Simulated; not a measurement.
# Phonon-limited resistivity of LiCd in the Bh ordering

The plan: relax LiCd in the Bh ordering, check its phonons, and, if the lattice is stable, compute its Eliashberg function and ρ(T).

Method: DFT PBE, scalar-relativistic, plane waves, PAW.

Report form: the programs' logs are mostly left out.

The structure was built from a prototype and need not be the compound's stable phase.

**1. Set-up**

It takes space group P-6m2 (No. 187, hexagonal). The conventional cell has a = 3.118 Å, b = 3.118 Å, c = 5.092 Å, α = 90.00°, β = 90.00°, γ = 120.00°. Nearest to Cd lie 6 Cd at 3.12 Å and 6 Li at 3.12 Å. Nearest to Li lie 6 Li at 3.12 Å and 6 Cd at 3.12 Å. Farther neighbours are not listed.

**2. Relaxing cell and atoms**

Lattice constant and positions set the bands and the force constants, so the cell is relaxed first.

File input.yaml:

```yaml
crystal:
  lattice:
    - [3.11792, 0.0, 0.0]
    - [-1.55896, 2.7002, 0.0]
    - [0.0, 0.0, 5.09157]
  atoms:
    - { symbol: Cd, position: [0.33333333, 0.66666667, 0.25] }
    - { symbol: Li, position: [0.66666667, 0.33333333, 0.75] }
kpoints:
  mp_grid: { grid: [12, 12, 6] }
hamiltonian:
  xc: pbe
scf:
  occupations: { method: gaussian, width: 0.1 }
output:
  forces: true
  stress: true
  eigenvalues: true
  write_density: true
  write_potential: true
  elf: true
  volumetric_format: npy
relax:
  adjacent_minimum: "off"
  f_tol: 0.005
  max_steps: 80
  cell: { stress_tol: 0.05 }
```

The run is started by

```
> dft run input.yaml --threads 4 --pin off --max-ram 8192MiB --backend cpu --events-out ev --progress --plain --runs-dir out
```

Run time: 5.9 s. Hardware: 4 threads of Arm Neoverse V2, shared host; peak memory 0.39 GiB; 22 s of CPU time.

Step by step:

```
step  energy less that of the first step (eV)  largest force component (eV/Å)  pressure (GPa)  volume (Å³)
   1                                   0.0000                          0.0000           -1.74        42.87
   2                                  -0.0324                          0.0000           -0.32        40.31
   3                                  -0.0339                          0.0000            0.12        39.71
   4                                  -0.0339                          0.0000            0.02        39.86
  5*                                  -0.0333                          0.0000            0.02        39.86
```

Relaxation steps marked * repeat the geometry before them on a plane-wave basis chosen anew for their cell, so energy and pressure can jump there.

Forces are held to the 12 operations that the run works with; a distortion that breaks them can't arise in this run.

```
conventional cell, symmetrised  before  after  change
                         a (Å)   3.118  3.105  -0.4 %
                         b (Å)   3.118  3.105  -0.4 %
                         c (Å)   5.092  4.772  -6.3 %
              volume (Å³/atom)   21.43  19.93  -7.0 %
```

The relaxed structure:

```xyz
2
Lattice="3.1054 0.0000 0.0000 -1.5527 2.6894 0.0000 0.0000 0.0000 4.7723" Properties=species:S:1:pos:R:3 pbc="T T T"
Cd    0.0000    1.7929    1.1931
Li    1.5527    0.8965    3.5792
```

Numbers from this step:

```yaml
pressure: 0.01934 GPa
volume_per_atom: 19.93 Å³
metallic_on_mesh: yes
gap_on_the_k_mesh: 0 eV
```

Valence density in the ac plane at fractional y = 0.333, with atoms of Li within 0.2 Å of it. It is the smooth field of the valence electrons, not physical close to the nuclei.

Values in e/Å³, 21 rows by 16 columns, each cell a mean:
```
0.1 0.1 0.1 0.1 0.1 0.1 0.1 0.1 0.1 0.1 0.1 0.1 0.1 0.1 0.1 0.1
0.1 0.1 0.1 0.1 0.1 0.1 0.1 0.1 0.1 0.1 0.1 0.1 0.1 0.1 0.1 0.1
0.1 0.1 0.1 0.1 0.1 0.1 0.1 0.1 0.1 0.4 0.9 1.0 0.6 0.2 0.1 0.1
0.1 0.1 0.1 0.1 0.1 0.1 0.1 0.1 0.4 1.8 3.9 4.2 2.5 0.7 0.1 0.1
0.0 0.1 0.1 0.1 0.1 0.1 0.1 0.1 0.8 3.5 7.0 7.7 4.6 1.4 0.2 0.1
0.1 0.1 0.1 0.1 0.1 0.1 0.1 0.1 0.7 3.0 6.2 6.8 4.1 1.2 0.2 0.1
0.1 0.1 0.1 0.1 0.1 0.1 0.1 0.1 0.2 1.1 2.5 2.7 1.5 0.4 0.1 0.1
0.1 0.1 0.1 0.1 0.1 0.1 0.1 0.1 0.1 0.1 0.3 0.3 0.2 0.1 0.1 0.1
0.1 0.1 0.1 0.1 0.1 0.1 0.1 0.1 0.1 0.1 0.1 0.1 0.1 0.1 0.1 0.1
0.1 0.1 0.1 0.1 0.1 0.1 0.1 0.1 0.1 0.1 0.1 0.1 0.1 0.1 0.1 0.1
0.1 0.1 0.1 0.1 0.1 0.1 0.1 0.1 0.1 0.1 0.1 0.1 0.1 0.1 0.1 0.1
0.2 0.2 0.2 0.2 0.2 0.2 0.2 0.1 0.1 0.1 0.1 0.1 0.1 0.1 0.1 0.1
0.2 0.3 0.4 0.4 0.3 0.3 0.2 0.2 0.1 0.1 0.1 0.1 0.1 0.1 0.1 0.2
0.4 0.5 0.6 0.7 0.6 0.4 0.3 0.2 0.2 0.1 0.1 0.1 0.1 0.1 0.2 0.2
0.5 0.7 1.0 1.0 0.9 0.6 0.4 0.3 0.2 0.1 0.1 0.1 0.1 0.2 0.2 0.3
0.5 0.8 1.0 1.1 1.0 0.7 0.4 0.3 0.2 0.1 0.1 0.1 0.1 0.2 0.2 0.3
0.4 0.6 0.8 0.9 0.8 0.5 0.4 0.2 0.2 0.1 0.1 0.1 0.1 0.2 0.2 0.3
0.3 0.4 0.5 0.6 0.5 0.4 0.3 0.2 0.2 0.1 0.1 0.1 0.1 0.1 0.2 0.2
0.2 0.3 0.3 0.3 0.3 0.2 0.2 0.2 0.1 0.1 0.1 0.1 0.1 0.1 0.1 0.2
0.1 0.2 0.2 0.2 0.2 0.2 0.1 0.1 0.1 0.1 0.1 0.1 0.1 0.1 0.1 0.1
0.1 0.1 0.1 0.1 0.1 0.1 0.1 0.1 0.1 0.1 0.1 0.1 0.1 0.1 0.1 0.1
```
Columns run along a (3.1 Å), rows up along c (4.8 Å). Atoms in or near the plane, at fractional coordinates: Li at (0.67, 0.75).

ELF in the ac plane at fractional y = 0.333, with atoms of Li within 0.2 Å of it. It is the smooth field of the valence electrons, not physical close to the nuclei.

Ten even steps from '_' (0.0) to '@' (1.0):
```
--------------::....____....::--
------------::..______________::
::--====--::..______....________
..--------::______==%%%%**..____
__::----::..____--@@@@@@@@++____
__::----::..____++@@@@@@@@##..__
__::----::..____--@@@@@@@@++____
..--------::______==%%%%**..____
::--====--::..______....________
------------::..______________::
--------------::....____....::--
--::::::::--------::::::::------
::::::::::::::::------------::::
::::..::::::::::::--------::::::
..::::::::::::::::::----::::::::
..::::::::::..::::::::::::::::..
::::::::::::::..::::::::::::....
::::::--::::::..::::::::::::....
::::::::::::::..::::::::::::....
..::::::::::..::::::::::::::::..
..::::::::::::::::::----::::::::
::::..::::::::::::--------::::::
::::::::::::::::------------::::
--::::::::--------::::::::------
```
Columns run along a (3.1 Å), rows up along c (4.8 Å). Atoms in or near the plane, at fractional coordinates: Li at (0.67, 0.75).

Electrostatic potential energy in the ac plane at fractional y = 0.333, with atoms of Li within 0.2 Å of it. With pseudopotentials it is smooth inside the atoms' cores, unlike the true potential.

Ten even steps from '_' (-19 eV) to '@' (10 eV):
```
@@@@@@@@@@@@@@@@@@@@%%%%@@@@@@@@
@@@@@@@@@@@@@@@@%%%%####%%%%@@@@
@@@@@@@@@@@@@@%%##++====++##%%@@
@@@@@@@@@@@@%%##++::____..==##%%
@@@@@@@@@@@@%%**--________..++%%
@@@@@@@@@@@@%%**::________..++%%
@@@@@@@@@@@@%%**--________..++%%
@@@@@@@@@@@@%%##++::____..==##%%
@@@@@@@@@@@@@@%%##++====++##%%@@
@@@@@@@@@@@@@@@@%%%%####%%%%@@@@
@@@@@@@@@@@@@@@@@@@@%%%%@@@@@@@@
@@@@@@@@@@@@@@@@@@@@@@@@@@@@@@@@
@@@@@@@@@@@@@@@@@@@@@@@@@@@@@@@@
@@%%%%%%%%%%@@@@@@@@@@@@@@@@@@@@
%%##****####%%@@@@@@@@@@@@@@@@%%
##**++++++**##%%@@@@@@@@@@@@@@%%
**++======++##%%@@@@@@@@@@@@%%%%
**==----==++##%%@@@@@@@@@@@@%%##
**++======++##%%@@@@@@@@@@@@%%%%
##**++++++**##%%@@@@@@@@@@@@@@%%
%%##****####%%@@@@@@@@@@@@@@@@%%
@@%%%%%%%%%%@@@@@@@@@@@@@@@@@@@@
@@@@@@@@@@@@@@@@@@@@@@@@@@@@@@@@
@@@@@@@@@@@@@@@@@@@@@@@@@@@@@@@@
```
Columns run along a (3.1 Å; values clipped at the 3rd and 97th percentile), rows up along c (4.8 Å). Atoms in or near the plane, at fractional coordinates: Li at (0.67, 0.75).

The largest force is now zero by symmetry and the largest stress component 0.027 GPa.

**3. Tight relaxation**

No force is left; the cell is relaxed once more with another smearing and tight thresholds.

File input.yaml:

```yaml
crystal:
  lattice:
    - [3.1054261927, 0.0, 0.0]
    - [-1.5527130964, 2.6893779725, 0.0]
    - [0.0, 0.0, 4.7722625604]
  atoms:
    - { symbol: Cd, position: [0.3333333333, 0.6666666667, 0.25] }
    - { symbol: Li, position: [0.6666666667, 0.3333333333, 0.75] }
kpoints:
  mp_grid: { grid: [12, 12, 6] }
hamiltonian:
  xc: pbe
scf:
  occupations: { method: methfessel_paxton, width: 0.2 }
output:
  forces: true
  stress: true
  eigenvalues: true
relax:
  adjacent_minimum: "off"
  f_tol: 0.001
  max_steps: 60
  cell: { stress_tol: 0.01 }
```

The job ended after 3.1 s (4 threads; peak memory 0.37 GiB).

Little changed from the start: no atom moved by 0.005 Å and no cell edge by 0.1 %.

This step gave:

```
pressure : 0.002386 GPa
```

The largest force is now zero by symmetry and the largest stress component 0.0098 GPa, small enough for phonons.

**4. Lattice stability: q 2×2×1, k 6×6×3**

Couplings are defined for a stable lattice alone, so phonons come first.

File input.yaml:

```yaml
crystal:
  lattice:
    - [3.1062277453, 0.0, 0.0]
    - [-1.5531138727, 2.6900721374, 0.0]
    - [0.0, 0.0, 4.7706103365]
  atoms:
    - { symbol: Cd, position: [0.3333333333, 0.6666666667, 0.25] }
    - { symbol: Li, position: [0.6666666667, 0.3333333333, 0.75] }
kpoints:
  mp_grid: { grid: [6, 6, 3] }
hamiltonian:
  xc: pbe
scf:
  occupations: { method: methfessel_paxton, width: 0.2 }
output:
  eigenvalues: true
phonons:
  method: dfpt
  qmesh: [2, 2, 1]
  temperatures: { t_max: 1000, t_step: 50 }
  qpath:
    path:
      - [[0.0, 0.0, 0.0], [0.5, 0.0, 0.0], [0.33333333, 0.33333333, 0.0], [0.0, 0.0, 0.0], [0.0, 0.0, 0.5], [0.5, 0.0, 0.5], [0.33333333, 0.33333333, 0.5], [0.0, 0.0, 0.5]]
      - [[0.5, 0.0, 0.5], [0.5, 0.0, 0.0]]
      - [[0.33333333, 0.33333333, 0.5], [0.33333333, 0.33333333, 0.0]]
    npoints: 10
```

The job ended after 4.5 s (4 threads; peak memory 0.4 GiB; 16 s of CPU time).

Numbers from this step:

```yaml
zero_point_energy: 0.05944 eV/cell
share_of_imaginary_modes_in_the_plain_interpolation_between_solved_wavevectors: 0
highest_frequency_solved_or_plainly_interpolated: 300.6 cm⁻¹
debye_temperature_second_moment: 349 K
```

Solved on the 2×2×1 mesh alone; all other wavevectors are interpolated, and an axis with one point has no dispersion of its own. Phonon branches along the path, in cm⁻¹:

```
    point  branch 1  branch 2  branch 3  branch 4  branch 5  branch 6
        Γ         0         0         0       146       146       298
  halfway        29        38        85       180       233       299
        M        42        52       119       208       296       300
  halfway        53        67       113       229       288       300
        K        54        94       100       264       266       301
  halfway        42        47        89       194       244       299
        Γ         0         0         0       146       146       298
  halfway        25        25        50       144       144       294
        A        35        35        72       142       142       290
  halfway        50        65        88       175       232       294
        L        56        61       119       203       296       299
  halfway        55        76       114       226       287       300
        H        54       100       100       264       264       301
  halfway        59        63        93       190       244       296
        A        35        35        72       142       142       290
jump to L        56        61       119       203       296       299
  halfway        52        54       119       205       296       300
        M        42        52       119       208       296       300
jump to H        54       100       100       264       264       301
  halfway        54        97       100       264       265       301
        K        54        94       100       264       266       301
```

Lowest modes at the softest wavevector of the mesh. Modes at q = (0.500, 0.000, 0.000), with each element's share of the kinetic energy:

```
mode  frequency (cm⁻¹)  Cd %  Li %
   1              41.8    95     5
   2              52.2    99     1
   3             118.8   100     0
   4             207.8     5    95
   5             295.6     0   100
   6             300.1     1    99
```

Displacements in mode 1 (41.8 cm⁻¹), the largest set to 1, in the home cell:
```
Cd1 -0.58  1.00  0.00
Li2 -0.52  0.91  0.00
```

Displacements in mode 5 (295.6 cm⁻¹), the largest set to 1, in the home cell:
```
Cd1 -0.01  0.00  0.00
Li2 -1.00 -0.58  0.00
```

Among the solved wavevectors the lowest mode, translations apart, is 41.8 cm⁻¹, so these are real on this k mesh.

**5. Coupling and resistivity: q 2×2×1, k 6×6×3, scattering 12×12×8**

The cheapest meshes give a first estimate and the cost of a run.

input.yaml: that of step 4 with these lines changed.

```diff
@@ -26 +26,5 @@
     npoints: 10
+  electrical_resistivity:
+    mesh: [12, 12, 8]
+    temperatures: [20.0, 50.0, 77.0, 100.0, 150.0, 200.0, 300.0, 400.0, 600.0, 800.0]
+  electron_occupations: "off"
```

Elapsed: 18 s, on 4 threads; peak memory 0.51 GiB; 66 s of CPU time.

This step gave:

```
resistivity at 300 K                 : 14.71 μΩ cm, mean of the axes
coupling constant λ                  : 0.7171
density of states at the Fermi level : 0.4138 states/eV a spin and cell
log mean phonon energy ħω_log        : 8.838 meV
transport coupling constant λ_tr     : 0.6855, 0.6855, 0.6291 (xx, yy, zz)
Drude plasma energy                  : 7.643, 7.643, 6.497 eV (xx, yy, zz)
resistivity times mean free path     : 9.064, 9.064, 11.54 × 10⁻¹⁶ Ω m² (xx, yy, zz)
second-moment phonon energy ħω₂      : 15.62 meV, from the broadened α²F curve
coupling λ by branch                 : 0.276, 0.188, 0.0849, 0.0623, 0.0748, 0.0306 (branches by rank of frequency)
```

The Eliashberg function α²F has structure finer than the step of the table below, so its rows give means over 1 meV, whole bins alone (the curve runs from 0.146 to 37.1 meV). Peaks (meV: height): α²F 6.8: 1.06; α²F tr 6.8: 1.03.

Eliashberg function α²F against phonon energy; means over each step:

```
phonon energy (meV)      α²F   α²F tr
                  1  0.00268  0.00147
                  2   0.0171   0.0118
                  3   0.0379   0.0331
                  4   0.0697   0.0609
                  5    0.126    0.114
                  6    0.322    0.292
                  7    0.660    0.613
                  8    0.173    0.148
                  9   0.0642   0.0647
                 10   0.0508   0.0509
                 11   0.0454   0.0441
                 12   0.0505   0.0481
                 13    0.111    0.115
                 14    0.122    0.119
                 15   0.0224   0.0205
                 16        0        0
                 17   1.1e-4   1.3e-4
                 18   0.0352   0.0368
                 19   0.0813   0.0828
                 20   0.0837   0.0951
                 21   0.0827   0.0941
                 22   0.0835   0.0931
                 23   0.0890    0.101
                 24   0.0960    0.109
                 25    0.116    0.130
                 26    0.124    0.131
                 27   0.0950   0.0929
                 28   0.0878   0.0812
                 29   0.0798   0.0696
                 30   0.0759   0.0623
                 31   0.0773   0.0591
                 32   0.0761   0.0561
                 33   0.0872   0.0658
                 34    0.163    0.133
                 35    0.174    0.140
                 36    0.178    0.142
```

Resistivity, by row:

```
T (K)  ρ_xx (μΩ cm)    ρ_yy    ρ_zz  ρ by Ziman's lowest order, mean  ρ by relaxation times, mean  within 2 % of the coarser mesh
   20        0.1955  0.1955  0.2071                           0.2748                       0.2098                              no
   50         1.361   1.361   1.773                            1.606                        1.606                              no
   77         2.588   2.588    3.34                            2.977                         3.03                              no
  100         3.699   3.699   4.739                             4.21                        4.302                              no
  150         6.168   6.168   7.879                            6.945                        7.133                              no
  200         8.619   8.619   11.03                            9.669                        9.954                              no
  300         13.44   13.44   17.26                            15.06                        15.52                              no
  400         18.23   18.23   23.46                            20.43                        21.05                              no
  600         27.76   27.76   35.82                            31.11                        32.07                              no
  800         37.15   37.15   48.02                            41.66                        42.96                              no
```

By its own test the run is not converged in the mesh. λ = 0.717 and 14.7 μΩ cm at 300 K. The run's own test puts 35 % between its two finest meshes on the component of the resistivity at 300 K that moves most, so it is not converged. By the run's own test λ moves by 19 % between its two finest scattering meshes.

**6. Coupling and resistivity: q 3×3×2, k 9×9×4, scattering 12×12×8**

The next rung changes the q mesh, which sets the reach of the force constants and couplings; the k mesh of the density and its response.

input.yaml: that of step 5 with these lines changed.

```diff
@@ -9,3 +9,3 @@
 kpoints:
-  mp_grid: { grid: [6, 6, 3] }
+  mp_grid: { grid: [9, 9, 4] }
 hamiltonian:
@@ -18,3 +18,3 @@
   method: dfpt
-  qmesh: [2, 2, 1]
+  qmesh: [3, 3, 2]
   temperatures: { t_max: 1000, t_step: 50 }
@@ -29,2 +29 @@
     temperatures: [20.0, 50.0, 77.0, 100.0, 150.0, 200.0, 300.0, 400.0, 600.0, 800.0]
-  electron_occupations: "off"
```

Elapsed: 2.5 min, on 4 threads; peak memory 2.4 GiB; 9.9 min of CPU time.

This step gave:

```yaml
zero_point_energy: 0.05833 eV/cell
highest_frequency_solved_or_plainly_interpolated: 303.9 cm⁻¹
debye_temperature_second_moment: 348 K
resistivity_at_300_k: 18.54 μΩ cm, mean of the axes
coupling_constant_lambda: 0.8567
density_of_states_at_the_fermi_level: 0.414 states/eV a spin and cell
log_mean_phonon_energy_omega_log: 6.527 meV
transport_coupling_constant_lambda_tr: 0.8217, 0.8217, 0.8329 (xx, yy, zz)
drude_plasma_energy: 7.632, 7.632, 6.505 eV (xx, yy, zz)
resistivity_times_mean_free_path: 9.078, 9.078, 11.52 × 10⁻¹⁶ Ω m² (xx, yy, zz)
second_moment_phonon_energy_omega: 13.87 meV, from the broadened α²F curve
coupling_lambda_by_branch: 0.425, 0.173, 0.101, 0.0674, 0.0576, 0.0329 (branches by rank of frequency)
```

The self-energy step met imaginary modes, so this run fell back to plain Fourier phonons and is not comparable with runs that kept it. Some states were left unconverged by the eigensolver. By its own test the run is not converged in the mesh. λ = 0.857 and 18.5 μΩ cm at 300 K, against 0.717 and 14.7 in the run with q 2×2×1, k 6×6×3, scattering 12×12×8 (+19.5 % and +26.0 %). The run's own test puts 38 % between its two finest meshes on the component of the resistivity at 300 K that moves most, more than that change; on the next coarser mesh the mean ρ changes by +26.5 % between the two runs, against +26.0 % on the finest. By the run's own test λ moves by 20 % between its two finest scattering meshes.

[end of part 1 of 2]

[Logs are printed without paths, hosts, clocks, repeated set-up lines and the standing remarks that a program may print on its own settings, such as how far it seeks lower states.]

[Hosts, paths, dates, database ids (printed as entryN), source tags and the programs' standing remarks are cut or masked in the printed files.]
